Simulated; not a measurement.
**LaAs in the rocksalt structure**

**The experiment.** The Crystallography Open Database holds a cell as deposited of cubic LaAs (space group Fm-3m), temperature not stated (1993): a = 6.151 Å, 29.09 Å³/atom.

Method: PBE, scalar-relativistic; no spin polarisation; PAW, 420 eV, Γ-centred 10×10×10 mesh, 0.05 eV Gaussian smearing; PAW files: the program's generated set soft_2.

```yaml
crystal:
  lattice:
    - [0.00000, 3.09753, 3.09753]
    - [3.09753, 0.00000, 3.09753]
    - [3.09753, 3.09753, 0.00000]
  atoms:
    - { symbol: La, position: [0.50000, 0.50000, 0.50000] }
    - { symbol: As, position: [0.00000, 0.00000, 0.00000] }
```

The start was a prototype's sites filled with these elements; the Crystallography Open Database holds the compound in this structure.

The cell above was scaled in volume, its shape and atoms being fixed by the lattice's symmetry. Energies are counted from the cell above.

Cell and atoms are those of this level's equilibrium.

```csv
V (Å³/atom),ΔE (meV/atom),P from the stress (GPa)
28.085,19.97,4.10
28.531,10.31,2.86
29.125,2.50,1.36
29.720,0.00,-0.01
30.314,2.34,-1.24
30.909,9.06,-2.36
31.800,26.44,-3.84
32.692,51.39,-5.10
```

Problem. Do the energies and the pressures agree? Compare −ΔE/ΔV between neighbouring points (1 meV/Å³ = 0.1602 GPa) with the mean of their pressures.

Solution. 
```
interval (Å³/atom)  −ΔE/ΔV (GPa)  mean P (GPa)
    28.09 to 28.53           3.5           3.5
    28.53 to 29.13           2.1           2.1
    29.13 to 29.72           0.7           0.7
    29.72 to 30.31          -0.6          -0.6
    30.31 to 30.91          -1.8          -1.8
    30.91 to 31.80          -3.1          -3.1
    31.80 to 32.69          -4.5          -4.5
```
They differ by 0.02 GPa at most.

Problem. What do the two routes give for V0, B0 and B0′?

Solution. A third-order Birch–Murnaghan fit of the energies: V0 = 29.72 Å³/atom, B0 = 65 GPa, B0′ = 4.0. A polynomial of P in ln V, with B = −dP/d ln V at P = 0: V0 = 29.72 Å³/atom, B0 = 65 GPa, B0′ = 4.0.

Gaps on the mesh from the smallest volume to the largest (eV): metal, metal, metal, metal, metal, metal, metal, 0.02.

B0·V0 = 64.9 GPa × 29.72 Å³ = 12.04 eV/atom sets the scale: near the minimum ΔE ≈ ½ B0 V0 x², with x = V/V0 − 1, and a pressure of 0.6 GPa squeezes the volume by about 1 %. At the ends of the curve: x = −5.5 % predicts 18.2 meV/atom and the run gives 20.0; x = +10.0 % predicts 60.3 meV/atom and the run gives 51.4. The curve is steeper than the parabola on the compressed side and flatter on the expanded side: the bulk modulus rises with pressure.

**Against experiment.** PBE gives 6.195 Å and 29.72 Å³/atom, +2.2 % in volume (+0.7 % in length) from the database's cell. PBE usually overestimates volumes by a few per cent.

For elements this heavy, spin–orbit coupling would shift levels and gaps; it isn't included here.

Run times: 8 of the runs behind this (PBE single point; inputs of 2 atoms) took 0.96 to 7.2 s of wall time each (median 1.2 s), on 2 threads of Intel Xeon Platinum 8488C (Sapphire Rapids). Launch command: `dft run input.yaml --threads 2 --pin off --max-ram 3072MiB --backend cpu --events-out ev --progress --plain --runs-dir out`. The hosts were shared with other jobs. The program was a development build.
